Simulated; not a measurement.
MgNi2Se3: competing structures

Level of theory: DFT PBE, scalar-relativistic, plane waves, PAW. All cells share a 420 eV cutoff and Γ-centred k meshes spaced at most about 0.3 Å⁻¹ (about 0.25 or finer for metals, 2π included). Spin is collinear in cells that carry moments; the others ran without spin or lost their moments.

Formation energies are uncorrected and refer to the elements' standard structures at the same level.

All energies are static (0 K, no zero-point motion). Only the structures computed here compete, so a lower one can exist. For metals, differences of a few meV/atom aren't resolved. No Hubbard U is applied to the 3d shell of Ni. The reference form of Se is held partly by dispersion forces, which this level lacks. The magnetic state reached may not be the lowest.

Invented guesses were relaxed alike, and ends that match in structure, energy and magnetic state were merged. ΔE counts from the first row. Coordination counts Se atoms around Mg and Ni (those within 1.25 times the shortest such distance or 1.15 times the sum of covalent radii). The ends were matched against large subsets of the Crystallography Open Database and the Materials Project, so a missing match doesn't prove that a structure is unreported.

```
#                                reached from  type and space group  atoms  Å³/atom  coordination  ΔE (meV/atom)  gap on mesh (eV)          moments  in databases
1  Mg and Ni ordered on nickel arsenide sites    P6_3/mmc (No. 194)     12     17.3    Mg 6, Ni 6              0              0.00             none      no match
2        Mg and Ni ordered on rock salt sites       P-3m1 (No. 164)      6     17.4    Mg 6, Ni 6             46              0.00  opposed, 0.7 μB      no match
3        Mg and Ni ordered on rock salt sites      I4/mmm (No. 139)      6     17.2    Mg 6, Ni 6             55              0.00             none      no match
```

The lowest: Space group P6_3/mmc (No. 194), hexagonal, a = 3.784 Å, c = 16.733 Å. Mg has 6 Se at 2.74 Å and 2 Ni at 2.87 Å; Ni has 6 Se at 2.50–2.55 Å, 1 Ni at 2.63 Å and 1 Mg at 2.87 Å; Se on a site of symmetry 3m has 3 Ni at 2.50 Å and 3 Mg at 2.74 Å; Se on a site of symmetry -6m2 has 6 Ni at 2.55 Å. Its energy over the elements is −0.46 eV/atom. It lies below the elements, which doesn't yet make it stable against other compounds or structures. An observed structure of this formula, if there is one, may be missing.

```xyz
12
Lattice="3.7837 0.0000 0.0000 -1.8918 3.2767 0.0000 0.0000 0.0000 16.7331" Properties=species:S:1:pos:R:3 pbc="T T T"
Mg    0.0000    0.0000    8.3666
Mg    0.0000    0.0000    0.0000
Ni    0.0000    0.0000   13.8639
Ni    0.0000    0.0000    2.8692
Ni    0.0000    0.0000    5.4974
Ni    0.0000    0.0000   11.2357
Se    0.0000    2.1845   15.0760
Se    0.0000    2.1845    4.1833
Se    0.0000    2.1845   10.0237
Se    1.8918    1.0922    1.6571
Se    1.8918    1.0922    6.7094
Se    1.8918    1.0922   12.5498
```

The second: Space group P-3m1 (No. 164), trigonal, a = 3.693 Å, c = 8.850 Å. Mg has 6 Se at 2.73 Å; Ni is surrounded by 6 Se at 2.49–2.57 Å; around Se on a site of symmetry 3m lie 3 Ni at 2.49 Å and 3 Mg at 2.73 Å; Se on a site of symmetry -3m is surrounded by 6 Ni at 2.57 Å. Counting Se atoms around Mg and Ni, the first and the second both have Mg 6, Ni 6. Shaken at random and relaxed again, row 1 came back. Cells without such a test can be saddle points. Some structure types and database cells were kept out of the candidates from the start, so a known form may be missing.
